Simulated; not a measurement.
Input and command of a calculation (plane waves; scalar-relativistic PAW potentials unless the input names others):

```yaml
crystal:
  lattice:
    - [4.5122764281, 0.0, 0.0]
    - [0.0, 4.5122764281, 0.0]
    - [0.0, 0.0, 4.5122764281]
  atoms:
    - { symbol: Na, position: [0.134, 0.134, 0.134] }
    - { symbol: Na, position: [0.366, 0.866, 0.634] }
    - { symbol: Na, position: [0.634, 0.366, 0.866] }
    - { symbol: Na, position: [0.866, 0.634, 0.366] }
    - { symbol: F, position: [0.8445, 0.8445, 0.8445] }
    - { symbol: F, position: [0.6555, 0.1555, 0.3445] }
    - { symbol: F, position: [0.3445, 0.6555, 0.1555] }
    - { symbol: F, position: [0.1555, 0.3445, 0.6555] }
basis:
  ecutwfc: 420
kpoints:
  mp_grid: { grid: [6, 6, 6] }
hamiltonian:
  xc: pbe
scf:
  occupations: { method: methfessel_paxton, width: 1.0 }
  max_iter: 60
output:
  forces: true
  eigenvalues: true
  stress: true
relax:
  adjacent_minimum: "off"
  f_tol: 0.01
  max_steps: 80
  cell: { stress_tol: 0.05 }
```

```bash
dft run input.yaml --threads 1 --pin off --max-ram 2560MiB --backend cpu --events-out ev --progress --plain --runs-dir out
```

Abridged log:
```
Basis set: ecut = 420 eV, 1791 PW (Γ), exchange–correlation on 64×64×64 points (8 copies of the dense FFT grid, shifted against one another)
Bands: 43, of which v1, the nominal top of the filled ones, is band 32 counted from 1 (31 counted from 0)
Symmetry: 12 space group operations
k-points: 24 of 216 (time reversal used)
SCF iter   1: F=—  HF=-9187.074379 eV  |F-HF|=—  |Δ(HF+E_count)|=         —  Δρ=1.44e-3  dr2=1.29e-3  ethr=1.77e-3  ⟨swp⟩=7.0  Hψ=4174  notcnv=0
SCF iter   2: F=—  HF=-9187.072849 eV  |F-HF|=—  |Δ(HF+E_count)|=   1.53e-3  S|Δr|=    0.00e0  Δρ=1.02e-3  dr2=4.22e-4  ethr=2.01e-6  ⟨swp⟩=2.1  Hψ=2001  notcnv=0
SCF iter   3: F=—  HF=-9187.072940 eV  |F-HF|=—  |Δ(HF+E_count)|=   9.09e-5  S|Δr|=    0.00e0  Δρ=4.14e-4  dr2=1.04e-4  ethr=6.60e-7  ⟨swp⟩=2.5  Hψ=1424  notcnv=0
SCF iter   4: F=—  HF=-9187.073068 eV  |F-HF|=—  |Δ(HF+E_count)|=   1.28e-4  S|Δr|=    0.00e0  Δρ=1.46e-4  dr2=1.07e-5  ethr=1.63e-7  ⟨swp⟩=2.0  Hψ=1688  notcnv=0
SCF iter   5: F=—  HF=-9187.072985 eV  |F-HF|=—  |Δ(HF+E_count)|=   8.33e-5  S|Δr|=    0.00e0  Δρ=9.29e-5  dr2=4.02e-6  ethr=1.66e-8  ⟨swp⟩=2.2  Hψ=1610  notcnv=0
SCF iter   6: F=—  HF=-9187.072984 eV  |F-HF|=—  |Δ(HF+E_count)|=   7.65e-7  S|Δr|=    0.00e0  Δρ=1.62e-5  dr2=1.26e-7  ethr=6.28e-9  ⟨swp⟩=2.0  Hψ=1685  notcnv=0
SCF iter   7: F=-9187.072984 eV  HF=-9187.072984 eV  |F-HF|=1.70e-8  |Δ(HF+E_count)|=   2.91e-8  S|Δr|=    0.00e0  Δρ=6.02e-6  dr2=1.70e-8  ethr=1.56e-10  ⟨swp⟩=8.2  Hψ=4178  notcnv=0
WARN: on these k-points the computed levels leave a gap of 5.4170 eV at the electron count, 5.4 widths of the methfessel_paxton smearing (1.0000 eV); against the step filling of these same bands (every level under the gap full, every level over it empty) smearing changes F+E_penalty+E_count by +0.034 meV and its σ→0 estimate by -0.113 meV; at least one of the two is larger in size than the energy tolerance (0.100 meV). If the cell is an insulator that change is an error of the smearing: set scf.occupations.method: fixed, or narrow scf.occupations.width until neither of the two is larger in siz ...
SCF 1 converged in 7 iterations: F = -9187.072984 eV  dr2 = 1.70e-8
relax step   1: F+E_penalty+E_count = -9187.07298378 eV  Δ(F+E_penalty+E_count) = +0.000e0 eV  max|allowed force component| = 3.271e-1 eV/Å  Δτ_max = 0.0000 Å  P = +3.991 GPa  Ω = 91.873 Å³  (7 SCF iters, dr2 threshold 1.00e-7 eV, accepted)
Crystal: 8 atoms, lattice volume = 94.106 Å³
Basis set: ecut = 420 eV, 1839 PW (Γ), exchange–correlation on 64×64×64 points (8 copies of the dense FFT grid, shifted against one another)
Initial density: handed on by an earlier stage of this run
Initial wavefunctions: those handed on with the density
SCF iter   1: F=—  HF=-9187.217119 eV  |F-HF|=—  |Δ(HF+E_count)|=         —  Δρ=6.92e-3  dr2=1.92e-2  ethr=3.00e-5  ⟨swp⟩=1.9  Hψ=4332  notcnv=0
   ...
SCF iter   5: F=-9189.717909 eV  HF=-9189.717909 eV  |F-HF|=5.04e-8  |Δ(HF+E_count)|=   7.29e-7  S|Δr|=    0.00e0  Δρ=1.26e-5  dr2=1.13e-7  ethr=1.94e-10  ⟨swp⟩=5.5  Hψ=3882  notcnv=0
SCF 11 converged in 5 iterations: F = -9189.717909 eV  dr2 = 1.13e-7
relax step  11: F+E_penalty+E_count = -9189.71790870 eV  Δ(F+E_penalty+E_count) = +1.286e-3 eV  max|allowed force component| = 1.803e-4 eV/Å  Δτ_max = 0.0007 Å  P =  0.000 GPa  Ω = 103.825 Å³  energy of the carried Pulay correction = -6.787e-3 eV  (5 SCF iters, dr2 threshold 1.24e-7 eV, accepted)
SCF iter   1: F=—  HF=-9189.722827 eV  |F-HF|=—  |Δ(HF+E_count)|=         —  Δρ=3.40e-4  dr2=8.79e-6  ethr=2.71e-7  ⟨swp⟩=3.4  Hψ=6374  notcnv=0
SCF iter   2: F=—  HF=-9189.724087 eV  |F-HF|=—  |Δ(HF+E_count)|=   1.26e-3  S|Δr|=    0.00e0  Δρ=1.97e-4  dr2=5.09e-6  ethr=1.37e-8  ⟨swp⟩=2.0  Hψ=1810  notcnv=0
SCF iter   3: F=—  HF=-9189.724613 eV  |F-HF|=—  |Δ(HF+E_count)|=   5.26e-4  S|Δr|=    0.00e0  Δρ=7.91e-5  dr2=1.39e-6  ethr=7.95e-9  ⟨swp⟩=2.0  Hψ=1702  notcnv=0
SCF iter   4: F=—  HF=-9189.724718 eV  |F-HF|=—  |Δ(HF+E_count)|=   1.05e-4  S|Δr|=    0.00e0  Δρ=2.37e-5  dr2=1.57e-7  ethr=2.17e-9  ⟨swp⟩=2.0  Hψ=1299  notcnv=0
SCF iter   5: F=—  HF=-9189.724726 eV  |F-HF|=—  |Δ(HF+E_count)|=   7.82e-6  S|Δr|=    0.00e0  Δρ=6.87e-6  dr2=2.53e-8  ethr=2.45e-10  ⟨swp⟩=2.6  Hψ=1662  notcnv=0
SCF iter   6: F=—  HF=-9189.724726 eV  |F-HF|=—  |Δ(HF+E_count)|=   9.66e-9  S|Δr|=    0.00e0  Δρ=6.15e-7  dr2=2.36e-10  ethr=3.95e-11  ⟨swp⟩=2.2  Hψ=1697  notcnv=0
SCF iter   7: F=-9189.724726 eV  HF=-9189.724726 eV  |F-HF|=2.00e-11  |Δ(HF+E_count)|=  7.42e-10  S|Δr|=    0.00e0  Δρ=2.97e-7  dr2=5.17e-11  ethr=1.00e-12  ⟨swp⟩=5.0  Hψ=2840  notcnv=0
SCF 12 converged in 7 iterations: F = -9189.724726 eV  dr2 = 5.17e-11
SCF converged after 7 iterations
Stability not checked: this state was not tested for a lower state beside it, because cold or Methfessel-Paxton smearing, or corrected tetrahedra, fill the levels in a way that the test cannot read (fill_not_monotonic; see scf.lower_state_search)
Free energy (F): -9189.724726 eV
Harris-Foulkes:  -9189.724726 eV  (|F-HF|=2.00e-11)
Internal energy: -9189.724827 eV  (E = F + TS)
E sigma→0 (E₀):  -9189.724751 eV
Entropy (-TS):   0.000102 eV (0.013 meV/atom)
Fermi energy:    4.167098 eV
Step filling:    the computed levels leave a gap of 6.0912 eV = 6.1 smearing widths at the electron count; against every level under it full and every level over it empty, smearing changes F+E_penalty+E_count by +4.63e-3 meV and its σ→0 estimate by -0.021 meV
--- Forces (eV/Å), atoms counted from 1 ---
  atom   1  Na    -0.00016453    -0.00016453    -0.00016453
  atom   2  Na     0.00016453     0.00016453    -0.00016453
  atom   3  Na    -0.00016453     0.00016453     0.00016453
  atom   4  Na     0.00016453    -0.00016453     0.00016453
  atom   5  F     -0.00016689    -0.00016689    -0.00016689
  atom   6  F      0.00016689     0.00016689    -0.00016689
  atom   7  F     -0.00016689     0.00016689     0.00016689
  atom   8  F      0.00016689    -0.00016689     0.00016689
--- Stress (GPa, compression-positive) ---
        0.034120       0.000000       0.000000
        0.000000       0.034120       0.000000
        0.000000       0.000000       0.034120
  P = ⅓ Tr σ = 0.0341 GPa (0.341 kbar)
--- Relaxed structure (10 steps of the walk, 10 accepted, 2 SCFs on fresh bases) ---
  F+E_penalty+E_count = -9189.72472581 eV   max|allowed force component| = 1.669e-4 eV/Å   (the final SCF, on the basis selected at the relaxed cell)
  cell:  # Å, volume = 103.8253 Å³
    - [4.70003516, 0.0, 0.0]
    - [0.0, 4.70003516, 0.0]
    - [0.0, 0.0, 4.70003516]
  atoms:
    - { symbol: Na, position: [0.25000845, 0.25000845, 0.25000845] }
    - { symbol: Na, position: [0.24999154, 0.74999154, 0.75000845] }
    - { symbol: Na, position: [0.75000845, 0.24999154, 0.74999154] }
    - { symbol: Na, position: [0.74999154, 0.75000845, 0.24999154] }
    - { symbol: F, position: [0.75000783, 0.75000783, 0.75000783] }
    - { symbol: F, position: [0.74999216, 0.24999216, 0.25000783] }
    - { symbol: F, position: [0.25000783, 0.74999216, 0.24999216] }
    - { symbol: F, position: [0.24999216, 0.25000783, 0.74999216] }
```

One setting here is unusual or wrong in general: a smearing of electronvolts (scf.occupations: {"method": "gaussian", "width": 0.02} → {"method": "methfessel_paxton", "width": 1.0}). For this cell it did little harm to the result: the run converged in 80 SCF iterations over all its steps (reference: 79) with an energy at zero smearing within 0.01 meV/atom of the reference's, a relaxed volume of 12.98 Å³/atom, pressure 0.03 GPa, largest force 0.000 eV/Å, gap on the mesh 6.09 eV. A reference run from the same start on usual settings converged, and the end of its own relaxation has a relaxed volume of 12.98 Å³/atom, pressure 0.03 GPa, largest force 0.000 eV/Å, gap on the mesh 6.09 eV.

It took 89 s on 1 thread of Arm Neoverse V2, on a shared host, peak memory 0.37 GiB.